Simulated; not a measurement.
## Band structure of Si

```xyz
2
Lattice="2.6895 0.0000 0.0000 -1.3448 2.3292 0.0000 0.0000 0.0000 4.5726" Properties=species:S:1:pos:R:3 pbc="T T T"
Si    0.0000    1.5528    1.1431
Si    1.3448    0.7764    3.4294
```

Atoms are numbered in the order listed.

The cell was built from the hcp type and relaxed in the same program, and has space group P6_3/mmc; it needn't be a known or the stable phase.

Level of theory: DFT, r2SCAN, all-electron LAPW, scalar-relativistic.

Sampling and basis: a Γ-centred 15×15×8 k mesh, Fermi–Dirac smearing of 0.05 eV, basis error target 1 meV/atom, no spin polarisation.

Points in fractions of the reciprocal vectors of this cell: Γ (0, 0, 0), M (0.5, 0, 0), K (0.333, 0.333, 0), A (0, 0, 0.5), L (0.5, 0, 0.5), H (0.333, 0.333, 0.5). The path joins them by straight lines in the order Γ–M–K–Γ–A–L–H–A–L; legs that retrace an earlier one aren't tabulated. Energies are in eV from the Fermi level.

(1) Metal or insulator at this level of theory?

(2) Tabulate bands 7 to 14, counted from the lowest band of the run, along the path.

Results:

(1) No gap opens: metallic or semimetallic.

(2) 
```
k (1/Å)  point  band 7  band 8  band 9  band 10  band 11  band 12  band 13  band 14
   0.00      Γ  -93.16  -93.16  -15.52    -8.70    -7.76     9.51     9.51    10.79
   0.27         -93.17  -93.16  -15.23    -8.42    -7.49     6.25     7.86     9.83
   0.54         -93.17  -93.17  -14.38    -7.58    -6.68     2.02     6.16     7.95
   0.81         -93.17  -93.17  -12.97    -6.21    -5.34    -1.92     4.35     4.92
   1.08         -93.17  -93.17  -11.01    -5.51    -4.22    -3.51     1.06     2.14
   1.35      M  -93.17  -93.17   -8.79    -8.20    -2.12    -1.81    -1.56    -0.07
   1.50         -93.17  -93.17   -8.70    -8.11    -2.03    -1.72    -1.48     0.01
   1.66         -93.17  -93.17   -8.42    -7.84    -1.77    -1.45    -1.28     0.12
   1.82         -93.17  -93.17   -7.96    -7.39    -2.26    -1.34    -1.01    -0.65
   1.97         -93.17  -93.17   -7.31    -6.79    -4.23    -0.75    -0.39    -0.09
   2.13      K  -93.17  -93.17   -6.49    -6.49    -5.61    -0.20     0.41     0.41
   2.44         -93.17  -93.17   -9.53    -4.37    -3.71    -2.75    -2.12     2.21
   2.75         -93.17  -93.17  -12.12    -5.40    -4.54    -1.36    -0.87     4.91
   3.06         -93.17  -93.17  -14.00    -7.21    -6.32     2.13     2.60     8.18
   3.37         -93.17  -93.16  -15.14    -8.33    -7.40     6.12     6.52    10.66
   3.68      Γ  -93.16  -93.16  -15.52    -8.70    -7.76     9.51     9.51    10.79
   3.82         -93.16  -93.16  -15.44    -9.67    -6.66     9.17     9.57     9.57
   3.96         -93.16  -93.16  -15.22   -10.86    -5.07     6.97     9.75     9.75
   4.10         -93.16  -93.16  -14.85   -11.93    -3.33     4.76    10.04    10.04
   4.23         -93.16  -93.16  -14.34   -12.88    -1.46     2.60    10.44    10.44
   4.37      A  -93.17  -93.17  -13.68   -13.68     0.52     0.52    10.92    10.92
   4.64         -93.17  -93.17  -13.40   -13.40     0.77     0.77     7.91     7.91
   4.91         -93.17  -93.17  -12.55   -12.55     1.45     1.45     3.86     3.86
   5.18         -93.17  -93.17  -11.15   -11.15    -0.29    -0.29     2.95     2.95
   5.45         -93.17  -93.17   -9.21    -9.21    -3.70    -3.70     4.56     4.56
   5.72      L  -93.17  -93.17   -7.04    -7.04    -6.38    -6.38     5.52     5.52
   5.88         -93.17  -93.17   -6.95    -6.95    -6.28    -6.28     3.86     3.86
   6.03         -93.17  -93.17   -6.68    -6.68    -6.01    -6.01     1.66     1.66
   6.19         -93.17  -93.17   -6.23    -6.23    -5.56    -5.56    -0.48    -0.48
   6.34         -93.17  -93.17   -5.61    -5.61    -4.94    -4.94    -2.47    -2.47
   6.50      H  -93.17  -93.17   -5.02    -5.02    -4.35    -4.35    -3.91    -3.91
   6.81         -93.17  -93.17   -7.74    -7.74    -2.55    -2.55    -1.97    -1.97
   7.12         -93.17  -93.17  -10.31   -10.31     0.29     0.29     0.71     0.71
   7.43         -93.17  -93.17  -12.18   -12.18     1.73     1.73     3.77     3.77
   7.75         -93.17  -93.17  -13.30   -13.30     0.85     0.85     7.72     7.72
   8.06      A  -93.17  -93.17  -13.68   -13.68     0.52     0.52    10.92    10.92
```

Cost: the run behind this (2 atoms in its input) needed 6 s of wall time on one thread (processor not recorded). Launch command: `dft run input.yaml --threads 1 --pin off --max-ram 2048MiB --backend cpu --events-out ev --progress --plain --runs-dir out`. The program was a development build.
